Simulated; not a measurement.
In ZnO (zinc blende type) the Zn atom of the primitive cell, with all its periodic images, is moved by 0.06 Å along [111].

```
Zn O
1.0
     0.00000    2.31000    2.31000
     2.31000    0.00000    2.31000
     2.31000    2.31000    0.00000
Zn O
1 1
Cartesian
  0.0346 0.0346 0.0346
  1.1550 1.1550 1.1550
```

Method: PBE0, plane waves, all-electron PAW datasets generated for the crystal, point nucleus in a development build.

Cutoff 540 eV; exchange singularity: Wigner-Seitz; k-mesh 4×4×4 Γ-centred; Fermi–Dirac smearing of 0.05 eV; no spin polarisation.

Problem. What force results?

Solution. The force on it along the displacement is -0.4489 eV/Å, a force constant of 7.48 eV/Å². The cell stands under a pressure of -4.3 GPa, which shifts the constant from its value at the relaxed volume. A one-sided step along [111] also holds the cubic anharmonicity.

```
atom  Fx (eV/Å)  Fy (eV/Å)  Fz (eV/Å)
 Zn1    -0.2592    -0.2592    -0.2592
  O2     0.2592     0.2592     0.2592
```

The k-mesh is coarse, so these values belong to this mesh and can lie far from the converged ones. This cubic structure is a model: it isn't the usual form of the substance at ambient conditions, and such phases are metastable or hypothetical.
